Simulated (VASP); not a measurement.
# CF4 in VASP: a series of runs, part 2 of 2

VASP 6.6.1.

### 4 Single point, RPBE

The input, INCAR:

```
SYSTEM = CF4
  PREC = Accurate
  ENCUT = 400
  EDIFF = 1E-6
  ISMEAR = 0
  SIGMA = 0.01
  LREAL = .False.
  LASPH = .True.
  NELM = 100
  ALGO = Fast
  ISIF = 2
  LWAVE = .False.
  LCHARG = .False.
  GGA = RP
  ISYM = 0
```

The input, KPOINTS:

```
Automatic mesh
0
Gamma
  1 1 1
  0 0 0
```

The input, POSCAR:

```
CF4                                     
1.0
   12.5430149288      0.0000000000      0.0000000000
    0.0000000000     13.0430149288      0.0000000000
    0.0000000000      0.0000000000     13.5430149288
  C               F             
     1     4
Selective dynamics
Direct
     0.4999999938000030    0.5038334516000020    0.5000000197999981   F   F   F
     0.4108550892852712    0.4697829931282892    0.4556695974732451   T   T   T
     0.4803397291935710    0.5202988281108399    0.5963033369459901   T   T   T
     0.5775192671164548    0.4332963787055970    0.4906425863438669   T   T   T
     0.5312876541221038    0.5919520167732998    0.4573850555596225   T   T   T
```

The run is started by

```
$ cat potpaw_PBE.64/C/POTCAR potpaw_PBE.64/F/POTCAR > POTCAR
$ mpirun -np 4 vasp_gam > vasp.out
```

It took 23 s on 4 MPI ranks of Intel Xeon 6975P-C (Granite Rapids), shared host; peak memory 0.47 GiB.

It converged, with:

* Free energy: -24.5578 eV
* Largest force: 0.371 eV/Å
* Gap between the frontier levels: 9.77 eV

Forces in eV/Å, atoms in the order of the input:
```
C    0.000  0.003  0.000
F   -0.308 -0.124 -0.166
F   -0.068  0.058  0.358
F    0.268 -0.253 -0.033
F    0.109  0.316 -0.158
```

Levels at points of the mesh, in eV from the valence-band top:
```csv
k point,band 14,band 15,band 16,band 17,band 18,band 19
"(0.00, 0.00, 0.00)",0.00,0.00,0.00,9.77,10.71,10.81
```

Caveat: the cutoff is under 1.25 times the usual one of these potentials, so pressure, stress and relaxed cells hold a basis-set (Pulay) error; the PAW data sets were made with another functional, which shifts forces and pressure a little. As with any semilocal functional, this RPBE gap is likely too small.

### 5 Single point, RPBE+D3(BJ)

Changes to INCAR since step 4:

```diff
@@ -14,2 +14,3 @@
   GGA = RP
+  IVDW = 12
   ISYM = 0
```

KPOINTS is that of step 4.

POSCAR is that of step 4.

The run is started by

```
$ cat potpaw_PBE.64/C/POTCAR potpaw_PBE.64/F/POTCAR > POTCAR
$ mpirun -np 4 vasp_gam > vasp.out
```

It took 23 s on 4 MPI ranks of Intel Xeon 6975P-C (Granite Rapids), shared host; peak memory 0.46 GiB.

Results (log left out):

| Item | Value |
| --- | --- |
| Free energy | -24.8328 eV |
| Largest force | 0.329 eV/Å |
| Gap between the frontier levels | 9.77 eV |
| Dispersion energy per atom | -0.055 eV |

Forces in eV/Å, atoms in the order of the input:
```
C    0.000  0.003  0.000
F   -0.273 -0.110 -0.147
F   -0.060  0.051  0.316
F    0.237 -0.224 -0.029
F    0.096  0.279 -0.140
```

Levels at points of the mesh, in eV from the valence-band top:
| k point | band 14 | band 15 | band 16 | band 17 | band 18 | band 19 |
| --- | --- | --- | --- | --- | --- | --- |
| (0.00, 0.00, 0.00) | 0.00 | 0.00 | 0.00 | 9.77 | 10.71 | 10.81 |

Caveat: the cutoff is under 1.25 times the usual one of these potentials, so pressure, stress and relaxed cells hold a basis-set (Pulay) error; the PAW data sets were made with another functional, which shifts forces and pressure a little. As with any semilocal functional, this RPBE gap is likely too small.

### 6 Single point, optB86b-vdW

Changes to INCAR since step 5:

```diff
@@ -13,4 +13,7 @@
   LCHARG = .False.
-  GGA = RP
-  IVDW = 12
+  GGA = MK
+  LUSE_VDW = .True.
+  AGGAC = 0.0
+  PARAM1 = 0.1234
+  PARAM2 = 1.0
   ISYM = 0
```

KPOINTS is that of step 5.

POSCAR is that of step 5.

Potentials or basis: VASP PAW PBE potentials, release 64 (C, F).

The run is started by

```
$ cat potpaw_PBE.64/C/POTCAR potpaw_PBE.64/F/POTCAR > POTCAR
$ mpirun -np 4 vasp_gam > vasp.out
```

OUTCAR:

```text
SYSTEM = CF4
   PREC = Accurate
   ENCUT = 400
   EDIFF = 1E-6
   ISMEAR = 0
   LREAL = .False.
   LASPH = .True.
   NELM = 100
   ISIF = 2
   GGA = MK
   ISYM = 0

 ion  position               nearest neighbor table
   1  0.500  0.504  0.500-   4 1.34   2 1.34   3 1.34   5 1.34
   2  0.411  0.470  0.456-   1 1.34
   3  0.480  0.520  0.596-   1 1.34
   4  0.578  0.433  0.491-   1 1.34
   5  0.531  0.592  0.457-   1 1.34

IMPORTANT INFORMATION: All symmetrisations will be switched off!
NOSYMM: (Re-)initialisation of all symmetry stuff for point group C_1.

----------------------------------------------------------------------------------------

                                     Primitive cell

  volume of cell :    2215.6201

  direct lattice vectors                    reciprocal lattice vectors
    12.543014929  0.000000000  0.000000000     0.079725649  0.000000000  0.000000000
     0.000000000 13.043014929  0.000000000     0.000000000  0.076669390  0.000000000
     0.000000000  0.000000000 13.543014929     0.000000000  0.000000000  0.073838802

  length of vectors
    12.543014929 13.043014929 13.543014929     0.079725649  0.076669390  0.073838802

  position of ions in fractional coordinates (direct lattice)
     0.499999994  0.503833452  0.500000020
     0.410855089  0.469782993  0.455669597
     0.480339729  0.520298828  0.596303337
     0.577519267  0.433296379  0.490642586
     0.531287654  0.591952017  0.457385056

  ion indices of the primitive-cell ions
   primitive index   ion index
                 1           1
                 2           2
                 3           3
                 4           4
                 5           5

----------------------------------------------------------------------------------------

 KPOINTS: Automatic mesh

Automatic generation of k-mesh.
 Grid dimensions read from file:
[... 64 lines left out ...]
  Thomas-Fermi vector in A             =   1.346378
   LORBIT       =      0    0 simple, 1 ext, 2 COOP (PROOUT), +10 PAW based schemes
   GGA     = MK    functional components
   LHFCALC =     F    Hartree Fock is set to
   AEXX    =    0.0000 exact exchange contribution
   IVDW_NL    =     1    kernel type
   BPARAM     = 6.3000
   IVDW    =     0    specifies the selected vdW correction
   LEPSILON=     F    determine dielectric tensor
   LRPA    =     F    only Hartree local field effects (RPA)
 non-spin polarized calculation
 RMM-DIIS sequential band-by-band and
 Gauss-broadening in eV      SIGMA  =   0.01
  energy-cutoff  :      400.00
  volume of cell :     2215.62
 maximum number of plane-waves:     20128
 NGX is ok and might be reduce to    84
   NGX = 41   NGY = 43   NGZ = 45

 number of electron      32.0000008 magnetization

 Free energy of the ion-electron system (eV)
  ---------------------------------------------------
  ext. energy  EPLUGINS =         0.00000000
  ---------------------------------------------------
  free energy    TOTEN  =       -16.33005491 eV

  energy without entropy =      -16.33005491  energy(sigma->0) =      -16.33005491

 E-fermi : -10.3383     XC(G=0):  -0.8756

 val. band max:      -10.4579711636   @ k =   0.0000   0.0000   0.0000
 cond. band min:      -0.8062198152   @ k =   0.0000   0.0000   0.0000
 fundamental gap:      9.6517513484
 Fermi energy:       -10.3383364160

 k-point     1 :       0.0000    0.0000    0.0000
  band No.  band energies     occupation
      1     -34.5349      2.00000
      2     -31.6707      2.00000
      3     -31.6707      2.00000
      4     -31.6704      2.00000
      5     -18.1824      2.00000
      6     -15.7754      2.00000
[... 12 lines left out ...]
     19       0.2357      0.00000
     20       0.2678      0.00000

------------------------ aborting loop because EDIFF is reached ----------------------------------------

  FORCE on cell =-STRESS in cart. coord.  units (eV):
  Direction    XX          YY          ZZ          XY          YZ          ZX
  --------------------------------------------------------------------------------------
  -------------------------------------------------------------------------------------
  Total       -4.9859722     -5.0488851     -5.0306276     -0.0003511      0.0008915      0.0002028
  in kB       -3.6054971     -3.6509911     -3.6377886     -0.0002539      0.0006447      0.0001467
  external PRESSURE =      -3.6314256 kB  Pullay stress =       0.0000000 kB

 VOLUME and BASIS-vectors are now :
 -----------------------------------------------------------------------------
  energy-cutoff  :      400.00
  volume of cell :     2215.62
      direct lattice vectors                 reciprocal lattice vectors
    12.543014929  0.000000000  0.000000000     0.079725649  0.000000000  0.000000000
     0.000000000 13.043014929  0.000000000     0.000000000  0.076669390  0.000000000
     0.000000000  0.000000000 13.543014929     0.000000000  0.000000000  0.073838802

 POSITION                                       TOTAL-FORCE (eV/Angst)
 -----------------------------------------------------------------------------------
      6.27151      6.57151      6.77151        -0.000365      0.002822      0.000424
      5.15336      6.12739      6.17114         0.073203      0.027932      0.039490
      6.02491      6.78627      8.07574         0.017844     -0.014144     -0.087289
      7.24383      5.65149      6.64478        -0.064239      0.060013      0.009110
      6.66395      7.72084      6.19437        -0.026442     -0.076622      0.038265
 -----------------------------------------------------------------------------------
    total drift:                               -0.000142      0.000667     -0.002316

  FREE ENERGIE OF THE ION-ELECTRON SYSTEM (eV)
  ---------------------------------------------------
  free  energy   TOTEN  =       -16.3300549130 eV

  energy  without entropy=      -16.3300549130  energy(sigma->0) =      -16.33005491

Total vdW correction in eV:      8.1617810
```

OSZICAR:

```text
N       E                     dE             d eps       ncg     rms          rms(c)
DAV:   1     0.380950577848E+03    0.38095E+03   -0.84384E+03    56   0.800E+02
DAV:   2     0.164428316595E+03   -0.21652E+03   -0.21087E+03    60   0.179E+02
DAV:   3     0.162589669152E+02   -0.14817E+03   -0.14660E+03    64   0.127E+02
[... 15 lines left out ...]
RMM:  19    -0.163300385481E+02   -0.22668E-04   -0.20997E-06    34   0.104E-02    0.595E-04
RMM:  20    -0.163300445207E+02   -0.59725E-05   -0.38128E-07    32   0.491E-03    0.373E-04
RMM:  21    -0.163300532503E+02   -0.87296E-05   -0.23972E-07    32   0.491E-03    0.185E-04
RMM:  22    -0.163300546415E+02   -0.13912E-05   -0.52326E-08    28   0.218E-03    0.181E-04
RMM:  23    -0.163300549130E+02   -0.27150E-06   -0.16506E-08    21   0.174E-03
   1 F= -.16330055E+02 E0= -.16330055E+02  d E =-.751237E-64
```

It took 5.6 min on 4 MPI ranks of Intel Xeon 6975P-C (Granite Rapids), shared host; peak memory 1.2 GiB.

What came out:

```yaml
Free_energy: -16.3301 eV
Largest_force: 0.090 eV/Å
Gap_between_the_frontier_levels: 9.65 eV
```

Forces on the atoms (eV/Å):
```
C    0.000  0.003  0.000
F    0.073  0.028  0.039
F    0.018 -0.014 -0.087
F   -0.064  0.060  0.009
F   -0.026 -0.077  0.038
```

Caveat: the cutoff is under 1.25 times the usual one of these potentials, so pressure, stress and relaxed cells hold a basis-set (Pulay) error; the PAW data sets were made with another functional, which shifts forces and pressure a little.

### 7 Summary

```csv
task,level,cell,atoms held fixed (from 0),gap on the mesh (eV),largest force (eV/Å)
relaxation of the atoms,PBE+D3(BJ),atoms relaxed,[0],9.94,-
single point,PBE,as given,-,9.93,-
single point,RPBE,as given,-,9.77,0.37
single point,RPBE+D3(BJ),as given,-,9.77,0.33
single point,optB86b-vdW,as given,-,9.65,0.09
```

Alike in all rows: potentials or basis VASP PAW PBE potentials, release 64 (C, F); no spin polarisation; k mesh 1 × 1 × 1; cutoff (eV) 400; smearing gaussian 0.01 eV.

On the cell as given the gap runs from 9.65 eV (optB86b-vdW) to 9.93 eV (PBE).

Caveats: the cutoff is under 1.25 times the usual one of these potentials, so pressure, stress and relaxed cells hold a basis-set (Pulay) error; the PAW data sets were made with another functional, which shifts forces and pressure a little (some runs).

Total energies depend on the potentials used, so only differences within one code and one set of settings carry meaning.
